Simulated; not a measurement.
Input

```yaml
crystal:
  lattice:
    - [-2.1910720922, 2.1910720922, 1.1963253623]
    - [2.1910720922, -2.1910720922, 1.1963253623]
    - [2.1910720922, 2.1910720922, -1.1963253623]
  atoms:
    - { symbol: Ni, position: [0.0, 0.0, 0.0], spin: 0.8 }
    - { symbol: Ni, position: [0.75, 0.25, 0.5], spin: 0.8 }
hamiltonian:
  xc: r2scan
  pseudopotentials:
    kind: paw
    paw:
      Ni: "pseudopotentials/Ni.paw"
basis:
  ecutwfc: 500
  fft_grid_basis: typed
kpoints:
  mp_grid: { grid: [15, 15, 10], shift: [0, 0, 0] }
magnetization:
  spin_polarized: true
scf:
  occupations: { method: fermi_dirac, width: 0.05 }
relax:
  max_steps: 60
  f_tol: 0.01
  cell: {}
output:
  write_density: true
  write_potential: true
  elf: true
  volumetric_format: npy
```

Output

```
Warning: crystal.symmetry: narrowed to the stabiliser of the k-point mesh — unitary ops 16 → 4; excluded 12 operations that carry a point of the 15×15×10 mesh (shift [0, 0, 0]) off the mesh (the run samples exactly the mesh kpoints.mp_grid names, as under crystal.symmetry.detect: false, and its converged state has the mesh's symmetry, not the crystal's; ε∞, the Born charges and the force constants of a linear response (`dielectric:` by the response, `phonons.method: dfpt`) are averaged over those of the crystal's operations that the state keeps within a tolerance, where `mesh_tensors`, `unaveraged_element` or `gamma_mean_max_change_ev_ang2` stands beside them; a row that `dielectric.field_direction` solves alone is averaged likewise, with nothing beside; a Γ-centred mesh of equal divisions is mapped onto itself by every operation and keeps the whole group, as does a half-shifted one under kpoints.further_shifts: images)
Engine: dft, x86_64-unknown-linux-gnu
Pseudopotentials: kind: paw
Pseudopotential: Ni, paw, valence charge 18, recommended cutoff 500 eV (meta_gga) 
Functional definition: r2SCAN
  parameter k0 = 0.174
  parameter k1 = 0.065
  parameter a1 = 4.9479
  exchange = r2scan_x(k0 = k0, k1 = k1, a1 = a1)
  correlation = r2scan_c
Crystal: 2 atoms, lattice volume = 22.973 Å³
Basis set: ecut = 500 eV, 581 PW (Γ), exchange–correlation on 100×100×100 points (64 copies of the dense FFT grid, shifted against one another)
Bands: 23, of which v1, the nominal top of the filled ones, is band 18 counted from 1 (17 counted from 0)
Symmetry: 4 space group operations
k-points: 608 of 2250
Non-local potential: Ni, projectors of the file, l = 0: 3, l = 1: 2, l = 2: 3, l = 3: 1
PAW form: soft (Blöchl's): semilocal exchange-correlation on the pseudo side does not see the compensation charge
PAW frozen core: Ni, regenerated for the run's functional (the file was generated under x = pbe(κ = 0.804, μ = 0.2195149727645171), c = pbe(β = 0.06672455060314922))
PAW one-centre angular grid: Ni, 590 points (default); XC on 160 Gauss nodes
Initial density: superposition of atomic densities (chi_scale 0.1, normalization cell)
Starting moments: Σ|m| = 1.6 μB on 2 of 2 sites
Initial wavefunctions: pseudopotential atomic-orbital guess
Functional: x = r2scan, c = r2scan; τ floored in thin density (d = 2e-4 eV/Å³)
iter 1 solved again at ethr=4.58e-4 eV; its pass at ethr=3.10e-3 eV (dr2=1.65e-1 eV) is discarded
SCF iter   1: F=—  HF=-11687.360786 eV  |F-HF|=—  |Δ(HF+E_count)|=         —  Δρ=4.34e-2 (↑2.83e-2 ↓4.34e-2)  dr2=8.27e-2  dr2_τ=8.70e-3  dr2_m=2.43e-1  M=1.726 μB ∫|m|=1.826 μB  β_m=1.00  ethr=4.58e-4  ⟨swp⟩=4.4  Hψ=174405  notcnv=0
Mixer restart at iter 1: flushing history
eigensolver tolerance schedule: the retry pair's looser diagonalisation over-reported the residual by 0.99 of it (diagonalisation noise at 0.21 of the residual, at the tolerance the schedule requests for it); recorded, not acted on — ethr = c·dr2/N_el stays at c = 1.0e-1
SCF iter   2: F=—  HF=-11687.511484 eV  |F-HF|=—  |Δ(HF+E_count)|=         —  Δρ=1.71e-2 (↑1.71e-2 ↓9.56e-3)  dr2=4.19e-2  dr2_τ=7.04e-4  dr2_m=1.18e-2  M=1.755 μB ∫|m|=1.936 μB  β_m=1.00  ethr=2.30e-4  ⟨swp⟩=5.1  Hψ=79707  notcnv=0  defer=12
Mixer restart at iter 2: flushing history
...
SCF iter  11: F=—  HF=-11690.288037 eV  |F-HF|=—  |Δ(HF+E_count)|=   5.01e-6  Δρ=3.83e-5 (↑1.62e-5 ↓3.83e-5)  dr2=1.72e-7  dr2_τ=7.38e-10  dr2_m=8.45e-8  M=1.399 μB ∫|m|=1.686 μB  β_m=1.00  ethr=3.85e-10  ⟨swp⟩=3.1  Hψ=65841  notcnv=0  defer=22  κ⁻¹=4.0e-5(r=8)
SCF iter  12: F=—  HF=-11690.288040 eV  |F-HF|=—  |Δ(HF+E_count)|=   3.60e-6  Δρ=2.06e-5 (↑9.21e-6 ↓2.06e-5)  dr2=2.90e-8  dr2_τ=1.90e-10  dr2_m=3.55e-8  M=1.400 μB ∫|m|=1.687 μB  β_m=1.00  ethr=1.21e-10  ⟨swp⟩=3.0  Hψ=72422  notcnv=0  defer=24  κ⁻¹=4.0e-6(r=8)
SCF iter  13: F=—  HF=-11690.288041 eV  |F-HF|=—  |Δ(HF+E_count)|=   6.07e-7  Δρ=1.47e-5 (↑8.80e-6 ↓1.47e-5)  dr2=1.21e-8  dr2_τ=2.21e-10  dr2_m=1.93e-8  M=1.400 μB ∫|m|=1.687 μB  β_m=1.00  ethr=2.05e-11  ⟨swp⟩=3.0  Hψ=72336  notcnv=0  defer=24  κ⁻¹=4.2e-6(r=8)
SCF iter  14: F=—  HF=-11690.288041 eV  |F-HF|=—  |Δ(HF+E_count)|=   4.49e-7  Δρ=6.56e-6 (↑3.77e-6 ↓6.56e-6)  dr2=4.44e-9  dr2_τ=8.79e-11  dr2_m=1.79e-9  M=1.400 μB ∫|m|=1.688 μB  β_m=1.00  ethr=8.52e-12  ⟨swp⟩=3.8  Hψ=77764  notcnv=0  defer=24  κ⁻¹=4.4e-7(r=8)
SCF iter  15: F=-11690.288041 eV  HF=-11690.288041 eV  |F-HF|=6.18e-9  |Δ(HF+E_count)|=   1.44e-7  Δρ=5.08e-6 (↑2.72e-6 ↓5.08e-6)  dr2=4.04e-9  dr2_τ=3.89e-11  dr2_m=4.89e-10  M=1.401 μB ∫|m|=1.688 μB  ethr=3.13e-12  ⟨swp⟩=7.5  Hψ=249023  notcnv=0
SCF 10 converged in 15 iterations: F = -11690.288041 eV  dr2 = 4.04e-9
relax step  10: F+E_penalty+E_count = -11690.28804147 eV  Δ(F+E_penalty+E_count) = -1.499e-1 eV  max|allowed force component| = 7.087e-2 eV/Å  Δτ_max = 0.0147 Å  P = +1.424 GPa  Ω = 21.142 Å³  energy of the carried Pulay correction = +2.762e-3 eV  (15 SCF iters, dr2 threshold 2.00e-7 eV, accepted)
Crystal: 2 atoms, lattice volume = 21.002 Å³
Basis set: ecut = 500 eV, 539 PW (Γ), exchange–correlation on 100×100×100 points (64 copies of the dense FFT grid, shifted against one another)
iter 1 solved again at ethr=2.09e-5 eV; its pass at ethr=3.10e-3 eV (dr2=7.54e-3 eV) is discarded
SCF iter   1: F=—  HF=-11690.183686 eV  |F-HF|=—  |Δ(HF+E_count)|=         —  Δρ=6.57e-3 (↑5.10e-3 ↓6.57e-3)  dr2=8.26e-3  dr2_τ=4.56e-2  dr2_m=2.51e-3  M=1.385 μB ∫|m|=1.682 μB  β_m=1.00  ethr=2.09e-5  ⟨swp⟩=3.6  Hψ=243451  notcnv=0
SCF iter   2: F=—  HF=-11690.350764 eV  |F-HF|=—  |Δ(HF+E_count)|=   1.67e-1  Δρ=3.21e-3 (↑2.83e-3 ↓3.21e-3)  dr2=1.39e-3  dr2_τ=4.02e-5  dr2_m=1.32e-4  M=1.374 μB ∫|m|=1.675 μB  β_m=1.00  ethr=2.09e-5  ⟨swp⟩=3.7  Hψ=84951  notcnv=0  κ⁻¹=1.0e0(r=1)
SCF iter   3: F=—  HF=-11690.351559 eV  |F-HF|=—  |Δ(HF+E_count)|=   7.96e-4  Δρ=2.00e-3 (↑1.87e-3 ↓2.00e-3)  dr2=5.67e-4  dr2_τ=1.38e-5  dr2_m=5.85e-6  M=1.373 μB ∫|m|=1.675 μB  β_m=1.00  ethr=3.85e-6  ⟨swp⟩=2.6  Hψ=51334  notcnv=0  κ⁻¹=7.5e-3(r=2)
SCF iter   4: F=—  HF=-11690.352264 eV  |F-HF|=—  |Δ(HF+E_count)|=   7.04e-4  Δρ=1.15e-3 (↑9.21e-4 ↓1.15e-3)  dr2=1.48e-4  dr2_τ=4.57e-6  dr2_m=6.31e-6  M=1.371 μB ∫|m|=1.674 μB  β_m=1.00  ethr=1.58e-6  ⟨swp⟩=2.8  Hψ=55656  notcnv=0  κ⁻¹=2.8e-3(r=3)
SCF iter   5: F=—  HF=-11690.352618 eV  |F-HF|=—  |Δ(HF+E_count)|=   3.54e-4  Δρ=6.07e-4 (↑4.09e-4 ↓6.07e-4)  dr2=3.14e-5  dr2_τ=7.31e-7  dr2_m=2.91e-6  M=1.371 μB ∫|m|=1.673 μB  β_m=1.00  ethr=4.12e-7  ⟨swp⟩=2.7  Hψ=63810  notcnv=0  κ⁻¹=1.9e-4(r=4)
SCF iter   6: F=—  HF=-11690.352725 eV  |F-HF|=—  |Δ(HF+E_count)|=   1.07e-4  Δρ=3.98e-4 (↑2.74e-4 ↓3.98e-4)  dr2=1.26e-5  dr2_τ=2.90e-7  dr2_m=9.20e-7  M=1.371 μB ∫|m|=1.672 μB  β_m=1.00  ethr=8.73e-8  ⟨swp⟩=2.8  Hψ=60191  notcnv=0  κ⁻¹=6.5e-5(r=5)
SCF iter   7: F=—  HF=-11690.352811 eV  |F-HF|=—  |Δ(HF+E_count)|=   8.57e-5  Δρ=2.22e-4 (↑1.34e-4 ↓2.22e-4)  dr2=3.24e-6  dr2_τ=5.34e-8  dr2_m=4.51e-7  M=1.370 μB ∫|m|=1.672 μB  β_m=1.00  ethr=3.51e-8  ⟨swp⟩=3.8  Hψ=73434  notcnv=0  κ⁻¹=8.7e-6(r=6)
SCF iter   8: F=—  HF=-11690.352833 eV  |F-HF|=—  |Δ(HF+E_count)|=   2.28e-5  Δρ=1.61e-4 (↑9.50e-5 ↓1.61e-4)  dr2=1.91e-6  dr2_τ=3.05e-8  dr2_m=2.57e-7  M=1.370 μB ∫|m|=1.672 μB  β_m=1.00  ethr=8.99e-9  ⟨swp⟩=3.2  Hψ=61531  notcnv=0  κ⁻¹=2.2e-6(r=7)
SCF iter   9: F=—  HF=-11690.352857 eV  |F-HF|=—  |Δ(HF+E_count)|=   2.40e-5  Δρ=6.43e-5 (↑3.45e-5 ↓6.43e-5)  dr2=2.54e-7  dr2_τ=4.12e-9  dr2_m=5.45e-8  M=1.370 μB ∫|m|=1.672 μB  β_m=1.00  ethr=5.30e-9  ⟨swp⟩=3.2  Hψ=73547  notcnv=0  κ⁻¹=4.1e-7(r=8)
SCF iter  10: F=—  HF=-11690.352861 eV  |F-HF|=—  |Δ(HF+E_count)|=   3.42e-6  Δρ=3.02e-5 (↑2.10e-5 ↓3.02e-5)  dr2=7.50e-8  dr2_τ=1.34e-9  dr2_m=8.36e-9  M=1.370 μB ∫|m|=1.672 μB  β_m=1.00  ethr=7.05e-10  ⟨swp⟩=3.2  Hψ=74540  notcnv=0  κ⁻¹=1.3e-5(r=8)
```

The run was cut off at its time limit.

The r2SCAN relaxation behind this (2 atoms in its input) was stopped at its time limit after 30 min of wall time on one thread of Intel Xeon Platinum 8259CL (Skylake/Cascade Lake). Command: `dft run input.yaml --threads 1 --pin off --max-ram 3584MiB --backend cpu --events-out ev --progress --plain --runs-dir out`. The host was shared, and the program was a development build.
